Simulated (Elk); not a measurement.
**Pd (bcc type) with the speed of light scaled**

```xyz
1
Lattice="-1.5663 1.5663 1.5663 1.5663 -1.5663 1.5663 1.5663 1.5663 -1.5663" Properties=species:S:1:pos:R:3 pbc="T T T"
Pd    0.0000    0.0000    0.0000
```

The cell is a prototype at a set volume, not relaxed; it needn't be the stable phase.

All numbers are PBE results (scalar-relativistic) from Elk 11.2.3 (with local patches), with a Γ-centred 17×17×17 k mesh, Fermi–Dirac smearing of 0.082 eV, R·Kmax = 7.5, lmax = 8, sphere radii Pd 2.44 bohr, no spin polarisation. Methods: all-electron APW+lo with Dirac cores.

Elk's basis wasn't converged run by run.

The speed of light is multiplied by the factor in the first column at a fixed cell: 100 is the non-relativistic limit, and factors under 1 make relativity stronger than in nature. Core levels are depths below the Fermi level (valence top where gapped); d and s states are counted within 12 eV under the Fermi level.

```
c/c0  N(EF), interpolated DOS (states/eV/atom)  Pd 3s (eV)  Pd 3p splitting (eV)  centre of filled d (eV)  filled s in the sphere (e)  sphere electrons − Z, Pd
0.85                                      1.38       649.2                 39.67                        ?                           ?                    -1.365
   1                                      1.40       634.6                 27.79                    -2.18                        0.33                    -1.346
 1.3                                      1.39       619.9                 15.93                    -2.18                        0.32                    -1.326
 1.5                                      1.39       614.8                 11.83                    -2.18                        0.31                    -1.319
 100                                      1.37       600.0                  0.00                    -2.18                        0.29                         ?
```

Fill in "filled s in the sphere (e)" for the row "0.85".

0.35.

What belongs in the row "100", column "sphere electrons − Z, Pd"?

-1.295.

What belongs in the row "0.85", column "centre of filled d (eV)"?

-2.19.

Cost: 5 timed runs behind this took 15 to 18 s of wall time each (median 16 s), on one thread of Arm Neoverse V2. Launch command: `OMP_NUM_THREADS=1 elk`. The hosts were shared with other jobs.
